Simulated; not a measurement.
An ordered 4-atom cell of LiLaO2 on the rocksalt lattice (P4/mmm), relaxed with r2SCAN: 8 runs in a plane-wave code, each a construction of maximally localised Wannier functions. The symmetry is P4/mmm (No. 123, tetragonal); a = 3.557 Å, c = 4.592 Å in the conventional setting, 14.53 Å³ an atom. Li has 6 O at 2.30–2.52 Å; O has 2 Li at 2.30 Å and 4 La at 2.52 Å; La has 6 O at 2.30–2.52 Å; O has 2 La at 2.30 Å and 4 Li at 2.52 Å. Simulation only: spin-unpolarised, and no claim that this is the phase found in nature.

```xyz
4
Lattice="3.5573 0.0000 0.0000 0.0000 3.5573 0.0000 0.0000 0.0000 4.5925" Properties=species:S:1:pos:R:3 pbc="T T T"
Li    0.0000    0.0000    0.0000
O     0.0000    0.0000    2.2962
La    1.7786    1.7786    2.2962
O     1.7786    1.7786    0.0000
```

Windows count from the top of the filled bands; a dash means that no such window was set (without an outer window there is no disentanglement). Rows marked drawn have settings drawn at random (some not listed).

| functional | SCF mesh | trial orbitals | functions | mesh | window (eV) | frozen (eV) | settings | Ω total (Å²) | Ω invariant (Å²) | largest spread (Å²) | least projectability | interpolation miss of the model's filled bands (eV, to the nearest computed level) |
| --- | --- | --- | --- | --- | --- | --- | --- | --- | --- | --- | --- | --- |
| PBE | 6×6×4 | O s, O p | 8 | 6×6×4 | – | – | chosen | 11.36 | 10.83 | 1.58 | 0.54 | 0.074 |
| PBE | 6×6×4 | O s, O p | 8 | 4×4×4 | – | – | chosen | 10.96 | 10.40 | 1.56 | 0.54 | 0.074 |
| PBE | 6×6×4 | O s, O p | 8 | 6×6×6 | – | – | chosen | 11.84 | 11.32 | 1.65 | 0.54 | 0.028 |
| PBE | 6×6×4 | O p | 6 | 6×6×4 | – | – | chosen | 8.40 | 8.37 | 1.58 | 0.85 | 0.011 |
| r2SCAN | 6×6×4 | O s, O p | 8 | 6×6×4 | – | – | chosen | 10.64 | 10.09 | 1.53 | 0.58 | 0.048 |
| HSE06 | 6×6×4 | O s, O p | 8 | 6×6×4 | – | – | chosen | 10.52 | 9.98 | 1.51 | 0.58 | – |

Question: Estimate from these rows what the further settings give.

| functional | SCF mesh | trial orbitals | functions | mesh | window (eV) | frozen (eV) | settings |
| --- | --- | --- | --- | --- | --- | --- | --- |
| r2SCAN | 6×6×4 | O p | 6 | 6×6×4 | – | – | chosen |
| PBE | 6×6×4 | O p | 6 | 5×5×5 | – | – | drawn |

Answer:
```json
{"functional": "r2SCAN", "SCF mesh": "6×6×4", "trial orbitals": "O p", "functions": "6", "mesh": "6×6×4", "window (eV)": "–", "frozen (eV)": "–", "settings": "chosen", "Ω total (Å²)": "8.14", "Ω invariant (Å²)": "8.11", "largest spread (Å²)": "1.53", "least projectability": "0.87", "interpolation miss of the model's filled bands (eV, to the nearest computed level)": "0.011"}
{"functional": "PBE", "SCF mesh": "6×6×4", "trial orbitals": "O p", "functions": "6", "mesh": "5×5×5", "window (eV)": "–", "frozen (eV)": "–", "settings": "drawn", "Ω total (Å²)": "8.39", "Ω invariant (Å²)": "8.37", "largest spread (Å²)": "1.62", "least projectability": "0.86", "interpolation miss of the model's filled bands (eV, to the nearest computed level)": "0.014"}
```

For O s, O p with PBE the spread goes 10.96 Å² (4×4×4), 11.36 Å² (6×6×4), 11.84 Å² (6×6×6): finite differences on a coarse mesh understate it.

The runs are scalar-relativistic, without spin-orbit coupling.

Timing: 8 timed runs behind this (inputs of 4 atoms) took 3.2 s to 5.5 min of wall time each (median 4 s), on 4 threads of Arm Neoverse N1. Launch command: `dft run input.yaml --threads 4 --pin off --max-ram 3686MiB --backend cpu --events-out ev --progress --plain --runs-dir out`. The hosts were shared, so the times are rough. The program was a development build.
